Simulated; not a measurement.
The calculation used an electronic-structure code, DFT PBE, scalar-relativistic, plane waves, PAW. All cells share a 420 eV cutoff and Γ-centred k meshes spaced at most about 0.3 Å⁻¹ (2π included). No spin polarisation.

All energies are static (0 K, no zero-point motion).

Two relaxed structures of SnGe2O3:

A.

```xyz
12
Lattice="3.7111 0.0000 0.0000 0.0000 3.7111 0.0000 0.0000 0.0000 14.2225" Properties=species:S:1:pos:R:3 pbc="T T T"
Sn    1.8556    0.0000    3.5205
Sn    0.0000    1.8556   10.7019
Ge    1.8556    0.0000   12.9349
Ge    1.8556    0.0000    8.1128
Ge    0.0000    1.8556    1.2876
Ge    0.0000    1.8556    6.1097
O     0.0000    0.0000   11.9177
O     0.0000    0.0000    2.3048
O     0.0000    0.0000    7.1112
O     1.8556    1.8556   11.9177
O     1.8556    1.8556    2.3048
O     1.8556    1.8556    7.1112
```

B.

```xyz
12
Lattice="3.7101 0.0000 0.0000 0.0000 3.7101 0.0000 0.0000 0.0000 14.3684" Properties=species:S:1:pos:R:3 pbc="T T T"
Sn    1.8551    0.0000    5.7918
Sn    0.0000    1.8551    8.5766
Ge    1.8551    0.0000   10.8078
Ge    1.8551    0.0000    1.0134
Ge    0.0000    1.8551   13.3550
Ge    0.0000    1.8551    3.5606
O     0.0000    0.0000    9.7900
O     0.0000    0.0000    0.0000
O     0.0000    0.0000    4.5784
O     1.8551    1.8551    9.7900
O     1.8551    1.8551    0.0000
O     1.8551    1.8551    4.5784
```

Question: Which arrangement of the elements on these sites is preferred, and by what margin?

Answer: A is lower, by 5 meV/atom. The two share one framework of sites and differ in which element sits where. A has space group P4/nmm (No. 129), 16.3 Å³/atom and a gap of 1.13 eV on its mesh; B has space group P4/nmm (No. 129), 16.5 Å³/atom and a gap of 0.82 eV. Counting O atoms around Ge and Sn (those within 1.25 times the shortest such distance or 1.15 times the sum of covalent radii), A and B both have Sn 4, Ge 4. In A, Sn is surrounded by 4 O at 2.22 Å; around Ge on its first site lie 4 O at 2.12 Å; O on a site of symmetry 2mm has 2 Ge at 2.12 Å, 2 Sn at 2.22 Å and 4 O at 2.62 Å; 2 more sites not described. In B, around Sn lie 4 O at 2.22 Å; Ge on its first site has 4 O at 2.12 Å; around O on a site of symmetry 2mm lie 2 Ge at 2.12 Å, 2 Sn at 2.22 Å and 4 O at 2.62 Å; 2 more sites not described. Both come from invented guesses.

Weakly bound directions are ill-defined at this level, which has no dispersion term (P4/nmm at 16.3 Å³/atom, P4/nmm at 16.5 Å³/atom), and this can change margins and order among such cells. Kohn–Sham gaps at this level usually fall short of measured ones.
